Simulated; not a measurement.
SrTe (zincblende): G0W0 against its settings

Zincblende SrTe, relaxed with r2SCAN; one-shot G0W0 without spin-orbit coupling. The calculation is spin-unpolarised, and the structure need not be a phase that has been made.

```cif
data_structure
_symmetry_space_group_name_H-M 'F-43m'
_symmetry_Int_Tables_number 216
_cell_length_a 7.4497
_cell_length_b 7.4497
_cell_length_c 7.4497
_cell_angle_alpha 90.000
_cell_angle_beta 90.000
_cell_angle_gamma 90.000
_cell_volume 413.44
loop_
_atom_site_label
_atom_site_type_symbol
_atom_site_symmetry_multiplicity
_atom_site_Wyckoff_symbol
_atom_site_fract_x
_atom_site_fract_y
_atom_site_fract_z
_atom_site_occupancy
Sr1 Sr 4 a 0.00000 0.00000 0.00000 1
Te1 Te 4 d 0.25000 0.25000 0.75000 1
```

Gaps are read over the mesh points alone. G0W0 here is at a finite number of bands, screening cutoff and k mesh, not at the basis limit.
```
 start       potentials      frequency model   mesh  empty bands  screening cutoff (eV)  Kohn-Sham gap (eV)  G0W0 gap (eV)
   PBE              PAW  contour deformation  4×4×4          234                    100                2.77           4.02
   PBE              PAW  contour deformation  4×4×4          566                    180                2.77           4.08
   PBE              PAW  contour deformation  4×4×4         1099                    260                2.77           4.11
 HSE06              PAW  contour deformation  4×4×4          566                    180                3.56           4.51
r2SCAN              PAW  contour deformation  4×4×4          566                    180                3.23           4.34
  PBE0              PAW  contour deformation  4×4×4          566                    180                4.23           4.75
   PBE              PAW     Godby-Needs pole  4×4×4          566                    180                2.77           4.10
   PBE              PAW  contour deformation  6×6×6          167                     80                2.77           3.96
   PBE  norm-conserving  contour deformation  4×4×4          566                    180                2.76           4.07
```

Over the mesh points the PBE gap of 2.77 eV becomes a quasiparticle gap of 4.11 eV (Γ–K (0.67 of the way from Γ) to Γ), a change of +1.34 eV. Renormalisation factors Z lie between 0.75 and 0.81.

Raising bands and cutoff together moves the gap by +0.06 eV (100 to 180 eV), then +0.03 eV (180 to 260 eV); the last step is small, which bounds nothing strictly. Starting from HSE06 (3.56 eV against PBE's 2.77 eV) gives 4.51 eV, +0.43 eV from G0W0@PBE at the same screening cutoff. Starting from r2SCAN (3.23 eV against PBE's 2.77 eV) gives 4.34 eV, +0.26 eV from G0W0@PBE at the same screening cutoff. Starting from PBE0 (4.23 eV against PBE's 2.77 eV) gives 4.75 eV, +0.67 eV from G0W0@PBE at the same screening cutoff. The Godby-Needs plasmon pole differs from contour deformation by +0.02 eV. Norm-conserving potentials (wave cutoff 1120 eV against 420 eV) shift the quasiparticle gap by -0.01 eV and the PBE gap by -0.01 eV. r2SCAN runs take a wave cutoff of 500 eV.

Cost: 9 timed runs behind this (inputs of 2 atoms) took 7.8 to 97 s of wall time each (median 48 s), on one NVIDIA H100 GPU, with one thread of AMD EPYC 7R13 (Zen 3). The hosts were shared, and the program was a development build.
